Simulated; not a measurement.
# Kick test of a cell of BaY2Si2

The structure comes from a generated guess, relaxed at this level; another structure or a mixture of phases may lie lower.

These are results of DFT PBE, scalar-relativistic, plane waves, PAW, not measurements. Cutoff 420 eV; k points 12×12×6 on the computed 5-atom cell (Γ-centred); Gaussian smearing, width 0.01 eV; no spin polarisation.

The cell below (5 atoms, space group P-3m1 (No. 164)) is relaxed within its symmetry.

```xyz
5
Lattice="4.8628 0.0000 0.0000 -2.4314 4.2113 0.0000 0.0000 0.0000 8.1460" Properties=species:S:1:pos:R:3 pbc="T T T"
Ba    0.0000    0.0000    0.0000
Y     2.4314    1.4038    2.9686
Y     0.0000    2.8075    5.1775
Si    2.4314    1.4038    5.9339
Si    0.0000    2.8075    2.2122
```

For the test a repeat of it with 10 atoms (edges 4.86, 4.86, 16.29 Å) was strained at random (σ = 1.5 % a component), the atoms were moved at random (σ = 0.05 Å), and all was relaxed again on a coarse 6×6×2 mesh (in the run’s order of axes) with 0.20 eV smearing, with no symmetry imposed.

Task: Is the structure stable against such a distortion?

Result: It returns, within 1 meV/atom of the unmoved cell on that mesh and with the same symmetry when read at 0.1 Å (P-1 at 0.01 Å, so small strains and shifts remain). No instability shows in this cell; modes of other wave vectors, which need another repeat, aren't tested. Another cell of BaY2Si2 relaxed alike, in I4/mmm, lies 27 meV/atom lower, so this cell isn't the stable form at this level.

Wall time of the runs, where recorded: PBE single point (10 atoms), 22 s; PBE cell relaxation (3 runs, 5 to 10 atoms), 2.1 to 5.8 min each. They ran on one thread of Intel Xeon Platinum 8259CL (Skylake/Cascade Lake). Launch command: `dft run input.yaml --threads 1 --pin off --max-ram 2560MiB --backend cpu --events-out ev --progress --plain --runs-dir out`. Each time covers all that its run computed. The hosts were shared, and the program was a development build.
